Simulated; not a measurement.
**Relaxing an invented Mo₃Os structure**

Theory: DFT PBE, scalar-relativistic, plane waves, PAW. Cutoff 420 eV, Gaussian smearing, Γ-centred meshes. Cell and atoms relax first on a coarse mesh, the cell is then made exact in the group found at 0.06 to 0.08 Å, and last on a converged mesh; the steps can't lower the symmetry of their start. No spin polarisation.

The cell of Mo₃Os is invented: species swapped into a database cell of Al3Cu (P4/mmm, No. 123), with Mo on the Al sites and Os on the Cu sites. Lengths were set from tabulated atomic sizes, so they are only a guess.

```yaml
crystal:
  lattice:
    - [2.91484, 0.00000, 0.00000]
    - [0.00000, 2.91484, 0.00000]
    - [0.00000, 0.00000, 7.88235]
  atoms:
    - { symbol: Mo, position: [0.00000, 0.00000, 0.50000] }
    - { symbol: Mo, position: [0.50000, 0.50000, 0.22612] }
    - { symbol: Mo, position: [0.50000, 0.50000, 0.77388] }
    - { symbol: Os, position: [0.00000, 0.00000, 0.00000] }
```

Energies over the elements count from the elements' standard structures at the same level, with no fitted energy shifts.

Q: Describe the relaxed structure.

A: The symmetry stays P4/mmm (No. 123). The volume per atom shrinks by 6.3 %, from 16.7 to 15.7 Å³. The shortest distance goes from 2.72 Å (Mo–Os) to 2.73 Å (Mo–Os). The ratio c/a of the conventional cell changes by a factor of 1.14. Conventional cell: a = 2.734 Å, c = 8.394 Å. Mo on a site of symmetry 4/mmm is surrounded by 4 Mo at 2.73 Å and 8 Mo at 2.98 Å; around Mo on a site of symmetry 4mm lie 4 Os at 2.73 Å, 4 Mo at 2.73 Å and 4 Mo at 2.98 Å; around Os lie 8 Mo at 2.73 Å and 4 Os at 2.73 Å.

```xyz
4
Lattice="2.7336 0.0000 0.0000 0.0000 2.7336 0.0000 0.0000 0.0000 8.3945" Properties=species:S:1:pos:R:3 pbc="T T T"
Mo    0.0000    0.0000    4.1972
Mo    1.3668    1.3668    1.9264
Mo    1.3668    1.3668    6.4681
Os    0.0000    0.0000    0.0000
```

Q: Give its energy and gap.

A:

| Property | Result |
| --- | --- |
| Formation energy | +0.17 eV/atom |
| Gap on the 14×14×4 mesh of the 4-atom cell | 0 eV (a metal) |

It can't be a ground state, since the elements alone are lower.

The last run used Gaussian smearing of 0.10 eV. These runs have no spin–orbit coupling, which can matter for Os. A structure relaxed within its symmetry needn't be a true minimum. Another cell of the same search, in Pm-3n, lies 162 meV/atom lower, so this cell isn't the stable form at this level.

Wall time of the runs, where recorded: PBE single point (4 atoms), 7.7 s; PBE cell relaxation (3 runs, 4 to 8 atoms), 11 to 51 s each. They ran on one thread of Intel Xeon Platinum 8259CL (Skylake/Cascade Lake). Launch command: `dft run input.yaml --threads 1 --pin off --max-ram 2560MiB --backend cpu --events-out ev --progress --plain --runs-dir out`. The times give a sense of scale, and aren't a controlled comparison. The hosts were shared with other jobs. The program was a development build.
